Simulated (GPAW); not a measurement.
The system is NdN.

```xyz
2
Lattice="3.3863 0.0000 0.0000 -1.6931 2.9326 0.0000 0.0000 0.0000 3.3048" Properties=species:S:1:pos:R:3 pbc="T T T"
Nd    0.0000    0.0000    0.0000
N     1.6931    0.9775    1.6524
```

The cell comes from a database or a generator and needn't be the stable form of this composition.

Base run:

```yaml
Program: GPAW 26.7.0
Functional: PBE
Potentials_or_basis: GPAW PAW data sets (gpaw-data 1.2.1)
Cutoff: 600 eV
Basis: pw
k_mesh: 6 × 6 × 6
Occupations: gaussian, width 0.05 eV
Spin: collinear spin, random start
Starting_moments: "[-3.29, 0.0] μB"
Hubbard_terms: Nd f U = 5 eV
```

Its results: pressure -3.4 GPa; site moments Nd -2.95; N +0.05 μB.

Problem. The run is repeated on the same cell with these changes: moments at the start from [-3.29, 0.0] to [0.89, 0.0]; fixed moment from none to 0.89 μB. What comes out?

Solution. Pressure -5.3 GPa; site moments Nd +0.98; N -0.03 μB.

Caveats: the cutoff is short for stress and forces, so pressures can be off by a GPa or more; one-centre terms of the f shell are cut off; the magnetic or orbital state may not be the lowest; the total moment is fixed, so each spin has its own Fermi level (some runs).

Cost: of two timed runs behind this (inputs of 2 atoms), the shorter took 56 s of wall time and the longer 7.2 min, on one thread of Intel Xeon at 2.7 GHz. The hosts were shared with other jobs.
